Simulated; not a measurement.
N started on a S site in rocksalt MgS, 64 atoms, charge +1

These are results of DFT, PBEsol, PAW, plane waves, not measurements.

Command:

```sh
dft run in.yaml --threads 8 --pin off --max-ram 118750MiB --runs-dir r --events-out ev --progress --plain --backend cuda --devices 0,
```

The input less its lattice and atoms (starting moments on atoms near the defect: 2 μB in all):

```yaml
crystal:
  symmetry: { detect: false }
kpoints:
  mp_grid: { grid: [1, 1, 1], shift: [0.25, 0.25, 0.25] }
hamiltonian:
  xc: pbesol
total_charge: 1
magnetization:
  spin_polarized: true
scf:
  occupations: { method: fermi_dirac, width: 0.01 }
relax:
  f_tol: 0.03
  max_steps: 80
  escape_saddle: false
  adjacent_minimum: "off"
output:
  forces: true
  eigenvalues: true
  populations: true
  charged_corrections: { epsilon: 10 }
```

Start:

```
S N Mg
1.0
    10.36396    0.00000    0.00000
     0.00000   10.36396    0.00000
     0.00000    0.00000   10.36396
S N Mg
31 1 32
Cartesian
  2.5985 10.3493 0.0340
  2.5980 0.0164 5.2075
  2.6086 5.1830 10.3541
  7.7526 0.0099 0.0037
  7.7803 0.0074 5.1601
  7.7918 5.2019 10.3418
  7.7823 5.2122 5.1958
  0.0079 2.5958 10.3414
  10.3500 2.6211 5.2010
  0.0132 7.8052 10.3537
  10.3602 7.7751 5.2263
  5.1738 2.5550 0.0078
  5.2155 2.5938 5.2011
  5.1635 7.7389 10.3436
  5.1834 7.7928 5.2091
  10.3433 10.3572 2.5510
  10.3192 0.0150 7.7838
  10.3557 5.2171 2.6223
  0.0221 5.1741 7.7728
  5.1858 0.0120 2.6087
  5.1963 0.0149 7.7534
  5.1424 5.1850 2.5897
  5.1928 5.1546 7.8002
  2.6258 2.6127 2.5797
  2.5784 2.5729 7.7712
  2.5774 7.7815 2.6003
  2.5968 7.7638 7.7522
  7.7424 2.6099 2.5804
  7.7602 2.5786 7.7577
  7.7513 7.7562 2.5774
  7.7945 7.7990 7.7745
  2.5699 5.1765 5.1868
  0.0148 10.3434 0.0133
  0.0502 0.0100 5.1852
  10.3545 5.1798 0.0261
  0.0416 5.1842 5.1795
  5.1812 0.0251 10.3400
  5.2022 10.3424 5.2145
  5.1884 5.2040 10.3411
  5.1881 5.1629 5.1981
  2.5732 2.5887 10.3613
  2.6121 2.5822 5.2082
  2.5958 7.7582 0.0279
  2.5788 7.7804 5.2005
  7.7887 2.5854 10.3383
  7.7981 2.6010 5.1814
  7.7674 7.7390 10.3103
  7.7898 7.7852 5.1624
  2.6059 0.0213 2.6275
  2.6032 0.0163 7.7721
  2.5992 5.1874 2.5759
  2.6359 5.1981 7.7959
  7.7553 0.0007 2.5779
  7.8046 10.3491 7.7665
  7.7532 5.2040 2.5975
  7.8101 5.1528 7.7724
  10.3616 2.5808 2.5825
  10.3519 2.6222 7.7552
  0.0226 7.7729 2.6011
  0.0043 7.7591 7.8152
  5.1574 2.5469 2.5801
  5.1661 2.6056 7.7764
  5.1906 7.7626 2.5671
  5.1924 7.7738 7.7425
```

Steps:

```
 step  energy less the first (eV)  largest force component (eV/Å)
start                       0.000                           0.434
    1                      -0.307                           0.235
    2                      -0.400                           0.169
    3                      -0.478                           0.166
    4                      -0.616                           0.216
    5                      -0.734                           0.055
    6                      -0.739                           0.040
    7                      -0.741                           0.015
```

A structure on the way, about -0.40 eV from the start:

```xyz
64
Lattice="10.3640 0.0000 0.0000 0.0000 10.3640 0.0000 0.0000 0.0000 10.3640" Properties=species:S:1:pos:R:3 pbc="T T T"
S     2.5968    0.0049   10.3621
S     2.5905    0.0083    5.1790
S     2.5895    5.1860   10.3568
S     7.7716    0.0004    0.0085
S     7.7782   10.3609    5.1792
S     7.7782    5.1826    0.0007
S     7.7708    5.1838    5.1883
S     0.0015    2.5898   10.3565
S     0.0011    2.5900    5.1677
S     0.0153    7.7637   10.3602
S     0.0541    7.7199    5.1794
S     5.1723    2.6115    0.0025
S     5.1269    2.6499    5.1813
S     5.1832    7.7826    0.0141
S     5.1768    7.7701    5.1950
S     0.0031   10.3498    2.5903
S     0.0156    0.0027    7.7684
S     0.0133    5.1721    2.5946
S     0.0563    5.1801    7.7201
S     5.1761    0.0018    2.6083
S     5.1880    0.0190    7.7749
S     5.1294    5.1900    2.6437
S     5.1773    5.1949    7.7695
S     2.5790    2.6036    2.6033
S     2.5918    2.6432    7.7260
S     2.5941    7.7272    2.6457
S     2.6023    7.7721    7.7618
S     7.7611    2.6003    2.5928
S     7.7761    2.6019    7.7700
S     7.7768    7.7599    2.5995
S     7.7866    7.7781    7.7802
N     2.5801    5.1795    5.1866
Mg    0.0054   10.3505    0.0068
Mg    0.0310   10.3508    5.1826
Mg    0.0180    5.1676   10.3604
Mg    0.1311    5.1366    5.1375
Mg    5.1913    0.0270   10.3636
Mg    5.1690    0.0006    5.2006
Mg    5.1592    5.2090    0.0012
Mg    5.0860    5.2213    5.2199
Mg    2.5808    2.6189   10.3625
Mg    2.5522    2.6785    5.1527
Mg    2.6055    7.7569    0.0131
Mg    2.6327    7.6848    5.2223
Mg    7.7743    2.5807    0.0010
Mg    7.7664    2.6131    5.1775
Mg    7.7758    7.7682   10.3606
Mg    7.7892    7.7438    5.1857
Mg    2.5935   10.3626    2.6092
Mg    2.6072    0.0166    7.7453
Mg    2.5644    5.1472    2.6640
Mg    2.6342    5.2294    7.6993
Mg    7.7725    0.0001    2.5902
Mg    7.7991   10.3638    7.7791
Mg    7.7702    5.1785    2.6261
Mg    7.7878    5.1841    7.7471
Mg   10.3451    2.5702    2.5779
Mg   10.3621    2.5907    7.7607
Mg    0.0044    7.7588    2.5839
Mg    0.0116    7.7743    7.7787
Mg    5.1682    2.5803    2.5818
Mg    5.1916    2.6101    7.7750
Mg    5.2004    7.7785    2.5975
Mg    5.1951    7.7943    7.7786
```

End:

```
S N Mg
1.0
    10.36396    0.00000    0.00000
     0.00000   10.36396    0.00000
     0.00000    0.00000   10.36396
S N Mg
31 1 32
Direct
  0.25035 0.00020 0.00010
  0.25036 0.00016 0.50011
  0.25031 0.50017 0.00023
  0.75032 0.00013 0.00010
  0.75039 0.00013 0.50006
  0.75034 0.50010 0.00008
  0.75026 0.50015 0.50014
  0.00038 0.25016 0.99981
  0.00148 0.25131 0.49940
  0.00063 0.74984 0.00003
  0.00246 0.74799 0.50006
  0.50004 0.25054 0.00013
  0.49816 0.25233 0.50013
  0.50028 0.75021 0.00037
  0.49920 0.74903 0.50077
  0.00041 0.99983 0.25017
  0.00069 0.00012 0.74984
  0.00146 0.49944 0.25125
  0.00251 0.50013 0.74790
  0.50006 0.00018 0.25041
  0.50034 0.00051 0.75005
  0.49820 0.50019 0.25230
  0.49916 0.50089 0.74901
  0.24956 0.25156 0.25157
  0.25032 0.25215 0.74821
  0.25035 0.74830 0.25203
  0.25103 0.74877 0.74871
  0.74995 0.25021 0.25015
  0.75033 0.25046 0.74978
  0.75038 0.74984 0.25039
  0.75068 0.75011 0.75005
  0.25030 0.50013 0.50000
  0.00059 0.99976 0.99980
  0.00345 0.99856 0.50022
  0.00340 0.50019 0.99848
  0.03652 0.50037 0.50023
  0.50013 0.00061 0.00042
  0.49731 0.00175 0.50003
  0.49724 0.50017 0.00166
  0.46419 0.49997 0.49989
  0.25041 0.25328 0.99861
  0.25054 0.28637 0.50062
  0.25025 0.74712 0.00160
  0.25012 0.71400 0.49957
  0.75001 0.25034 0.99977
  0.74875 0.25319 0.50014
  0.75067 0.74987 0.00037
  0.75194 0.74710 0.50001
  0.25046 0.99869 0.25320
  0.25029 0.00172 0.74701
  0.25055 0.50069 0.28621
  0.25015 0.49972 0.71377
  0.75001 0.99983 0.25031
  0.75076 0.00045 0.74985
  0.74876 0.50021 0.25316
  0.75192 0.50007 0.74706
  0.99974 0.24966 0.24963
  0.00058 0.25028 0.74973
  0.00064 0.74974 0.25020
  0.00069 0.74995 0.74990
  0.49993 0.25031 0.25028
  0.50010 0.25061 0.74999
  0.50015 0.75004 0.25046
  0.50090 0.75067 0.75051
```

The run converged.

Time: 14 s of wall time on one NVIDIA GB300 with 8 processor threads, on a host shared with other runs; peak host memory 1.9 GiB.

**Question.** How much energy did the relaxation gain, and which atom moved most?

**Answer.** 0.74 eV in 7 steps, from a start with small random displacements; atom 52 (Mg) moved 0.40 Å, the median atom 0.04 Å (drift of the whole cell removed).

The moment started at 2 μB and ended at 2.0 μB; no other spin state is shown. The one k point has no symmetry partners, which can distort the end along one axis.
